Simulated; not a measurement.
**What DFT gives for HgAu2Se2**

```xyz
10
Lattice="4.0776 0.0000 0.0000 0.0000 8.0807 0.0000 -1.9557 0.0000 6.3491" Properties=species:S:1:pos:R:3 pbc="T T T"
Au    1.7696    1.2210    2.5911
Au    1.3302    5.2614    0.5835
Au    0.3524    6.8597    3.7580
Au    0.7917    2.8194    5.7656
Hg    0.0000    0.0000    0.0000
Hg   -0.9778    4.0404    3.1746
Se    0.3640    2.9939    1.4844
Se    2.7358    7.0343    1.6901
Se    1.7580    5.0868    4.8647
Se   -0.6138    1.0465    4.6590
```

Method: r2SCAN, no spin polarisation; PAW, plane waves to 500 eV, 7×3×4 Γ-centred mesh, gaussian occupations (width 0.0358 eV), atoms fixed.

(1) Which element gives electrons and which takes them?

(2) What does the stress say?

(3) What do density and ELF say about some of the short contacts?

(4) What is the band gap?

(5) Where is the largest force?

Origin: a known structure type with other elements, at an estimated volume, so it need not be a known compound. Caveats: no spin-orbit coupling, which can shift this gap by tenths of an eV.

Results:

(1) Bader charges in e: Hg +0.38, Au +0.04, Se -0.23. In the mean Hg gives up most and Se takes most.

(2) The pressure is 7.7 GPa (compression positive), so with the atoms held at these fractions the cell would first expand; the forces are large, so a full relaxation may end otherwise. The principal stresses 3.7, 5.6, 13.8 GPa differ, so its shape would change too.

(3) Hg–Se at 2.40 Å: least valence density 0.69 e/Å³ and ELF 0.54 there. Au–Se at 2.52 Å: least valence density 0.52 e/Å³ and ELF 0.35 there. These are pseudo-fields; inside the PAW spheres they differ from the all-electron ones.

(4) The gap is 0.08 eV, indirect (the least direct gap found is 0.11 eV). A semilocal functional usually gives too small a gap.

(5) The largest is on Se8 (and as large on other atoms): 1.19 eV/Å, components (-0.57, -0.37, 0.97). It makes 169° with the line to a nearest neighbour, Hg5 at 2.40 Å, pointing away from it.

Cost: the run behind this (10 atoms in its input) took 2.5 min of wall time on one thread (processor not recorded). The program was a development build.
